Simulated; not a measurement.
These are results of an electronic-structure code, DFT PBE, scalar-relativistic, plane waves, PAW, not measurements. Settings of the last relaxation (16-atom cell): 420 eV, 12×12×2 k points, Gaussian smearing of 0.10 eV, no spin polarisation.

The zero of energy is the elements' standard structures at the same level; no fitted shifts are applied.

Task: Find a candidate hexagonal metal with formula Nb3WC4, with a formation energy near −0.37 eV/atom and about 11 Å³ per atom, in a cell of 16 atoms. Its symmetry should be P6_3/mmc (No. 194).

Result: Nb3WC4, space group P6_3/mmc (No. 194). Nb on a site of symmetry -3m is surrounded by 6 C at 2.24 Å; Nb on a site of symmetry 3m is surrounded by 6 C at 2.20–2.27 Å, 9 Nb at 3.12–3.15 Å and 3 W at 3.21 Å; W has 6 C at 2.21 Å, 6 W at 3.12 Å and 6 Nb at 3.21 Å; C on its first site has 6 Nb at 2.20–2.24 Å; 1 more site not described.

```cif
data_structure
_symmetry_space_group_name_H-M 'P6_3/mmc'
_symmetry_Int_Tables_number 194
_cell_length_a 3.1189
_cell_length_b 3.1189
_cell_length_c 20.9693
_cell_angle_alpha 90.000
_cell_angle_beta 90.000
_cell_angle_gamma 120.000
_cell_volume 176.65
loop_
_atom_site_label
_atom_site_type_symbol
_atom_site_symmetry_multiplicity
_atom_site_Wyckoff_symbol
_atom_site_fract_x
_atom_site_fract_y
_atom_site_fract_z
_atom_site_occupancy
Nb1 Nb 2 a 0.00000 0.00000 0.50000 1
Nb2 Nb 4 f 0.33333 0.66667 0.37659 1
W1 W 2 d 0.66667 0.33333 0.25000 1
C1 C 4 f 0.33333 0.66667 0.56335 1
C2 C 4 e 0.00000 0.00000 0.31072 1
```

| Quantity | Value |
| --- | --- |
| Volume per atom | 11.04 Å³ |
| Density | 9.60 g/cm³ |
| Formation energy | −0.37 eV/atom |
| Gap on the 12×12×2 mesh of the 16-atom cell | 0 eV (a metal) |

The cell was found from a proposed guess, not taken from experiment. The answer needn't be unique; the calculation gave this one.

Spin–orbit coupling, which can matter for W, is left out. The reference form of C is held partly by dispersion forces, which this level lacks. Symmetry constrained the relaxation, so the result can be a saddle point.

Wall time of the runs with 16 atoms in the input, where recorded: PBE single point, 22 s; PBE cell relaxation (2 runs), 39 s to 2.2 min each. They ran on one thread of Arm Neoverse V2. Launch command: `dft run input.yaml --threads 1 --pin off --max-ram 2560MiB --backend cpu --events-out ev --progress --plain --runs-dir out`. This isn't a like-for-like benchmark. The hosts were shared, so the times are rough. The program was a development build.
